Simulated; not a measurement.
Input

```yaml
crystal:
  lattice:
    - [3.142212721, 0.0, 0.0]
    - [-1.5711063605, 2.7212360405, 0.0]
    - [0.0, 0.0, 5.0713350733]
  atoms:
    - { symbol: Ag, position: [0.3333333333, 0.6666666667, 0.25] }
    - { symbol: Ag, position: [0.6666666667, 0.3333333333, 0.75] }
hamiltonian:
  xc: blyp
  pseudopotentials:
    kind: paw
    paw:
      Ag: "pseudopotentials/Ag.paw"
basis:
  ecutwfc: 420
  fft_grid_basis: typed
kpoints:
  mp_grid: { grid: [13, 13, 7], shift: [0, 0, 0] }
magnetization:
  spin_polarized: false
scf:
  occupations: { method: fermi_dirac, width: 0.1 }
  lower_state_search: "off"
output:
  stress: true
```

Output

```
Engine: dft, x86_64-unknown-linux-gnu
Pseudopotentials: kind: paw
Pseudopotential: Ag, paw, valence charge 19, recommended cutoff 420 eV (normal) 
Functional definition: BLYP
  parameter beta = 0.0042
  parameter a = 0.04918
  parameter b = 0.132
  parameter c = 0.2533
  parameter d = 0.349
  exchange = b88_x(beta = beta)
  correlation = lyp_c(a = a, b = b, c = c, d = d)
Crystal: 2 atoms, lattice volume = 43.363 Å³
Basis set: ecut = 420 eV, 845 PW (Γ), exchange–correlation on 48×48×72 points (8 copies of the dense FFT grid, shifted against one another)
Bands: 23, of which v1, the nominal top of the filled ones, is band 19 counted from 1 (18 counted from 0)
Symmetry: 24 space group operations
Space group: P63/mmc (ITA 194), of the structure as read, at distance tolerance 3.5e-5 Å
k-points: 84 of 1183
Non-local potential: Ag, projectors of the file, l = 0: 3, l = 1: 2, l = 2: 2, l = 3: 1
PAW form: soft (Blöchl's): semilocal exchange-correlation on the pseudo side does not see the compensation charge
PAW frozen core: Ag, regenerated for the run's functional, and the local potential with it (the file was generated under x = pbe(κ = 0.804, μ = 0.2195149727645171), c = pbe(β = 0.06672455060314922))
PAW one-centre angular grid: Ag, 590 points (default); XC on 64 Gauss nodes
Initial density: superposition of atomic densities (neutral atoms: chi_scale 0, normalization atom), corrected by the library's trained network
Initial wavefunctions: pseudopotential atomic-orbital guess
Functional: x = b88, c = lyp
SCF iter   1: F=—  HF=-15211.404953 eV  |F-HF|=—  |Δ(HF+E_count)|=         —  Δρ=4.24e-3  dr2=4.18e-3  ethr=1.77e-3  ⟨swp⟩=4.8  Hψ=7171  notcnv=0
SCF iter   2: F=—  HF=-15211.406582 eV  |F-HF|=—  |Δ(HF+E_count)|=   1.63e-3  Δρ=2.70e-3  dr2=2.04e-3  ethr=1.10e-5  ⟨swp⟩=2.0  Hψ=3022  notcnv=0
SCF iter   3: F=—  HF=-15211.407621 eV  |F-HF|=—  |Δ(HF+E_count)|=   1.04e-3  Δρ=5.13e-4  dr2=5.51e-5  ethr=5.37e-6  ⟨swp⟩=2.0  Hψ=2766  notcnv=0
SCF iter   4: F=—  HF=-15211.407681 eV  |F-HF|=—  |Δ(HF+E_count)|=   5.96e-5  Δρ=1.89e-4  dr2=1.65e-5  ethr=1.45e-7  ⟨swp⟩=2.0  Hψ=3202  notcnv=0
SCF iter   5: F=—  HF=-15211.407686 eV  |F-HF|=—  |Δ(HF+E_count)|=   5.07e-6  Δρ=5.62e-5  dr2=1.45e-6  ethr=4.35e-8  ⟨swp⟩=2.0  Hψ=2862  notcnv=0
SCF iter   6: F=-15211.407688 eV  HF=-15211.407688 eV  |F-HF|=7.33e-8  |Δ(HF+E_count)|=   2.48e-6  Δρ=1.45e-5  dr2=9.52e-8  ethr=2.63e-10  ⟨swp⟩=3.0  Hψ=7256  notcnv=0
SCF 1 converged in 6 iterations: F = -15211.407688 eV  dr2 = 9.52e-8
SCF converged after 6 iterations
Free energy (F): -15211.407688 eV
Harris-Foulkes:  -15211.407688 eV  (|F-HF|=7.33e-8)
Internal energy: -15211.386511 eV  (E = F + TS)
E sigma→0 (E₀):  -15211.397099 eV
Entropy (-TS):   -0.021178 eV (-10.589 meV/atom)
Fermi energy:    13.062959 eV
--- Per-component energies (eV) ---
  E_band       = -614.052034
  E_kinetic    = 1052.786807
  E_local      = -5123.187658  (includes V_loc(G=0)·N_el)
  E_nonlocal   = 157.071157
  E_hartree    = 2289.271273
  E_xc         = -362.972113
  E_vxc        = -459.790031  (∫ρ·V_xc dr)
  E_paw        = -7840.510882  (= ΣΔE_a)
  E_vpaw       = -819.484156  (= ΣTr[D̂ρ^β])
  E_aug_tail   = 0.000564  (compensation charges beyond the density's cutoff)
  E_ewald      = -5384.013059
  E_core_change = 0.167401  (= ΣΔE_core)
  E_smearing   = -0.021178  (= −TS)
  E_closure    = -0.000000  (closes the sum)
  Σ components = -15211.407688   (vs F -15211.407688, Δ=0.00e0)
--- Stress (GPa, compression-positive) ---
       -5.972502      -0.000000       0.000000
       -0.000000      -5.972502       0.000000
        0.000000       0.000000      -5.055574
  P = ⅓ Tr σ = -5.6669 GPa (-56.669 kbar)
```

Time and hardware: the BLYP equation of state behind this (2 atoms in its input) took 1.1 s (wall time) on 2 threads (processor not recorded). The program was a development build.
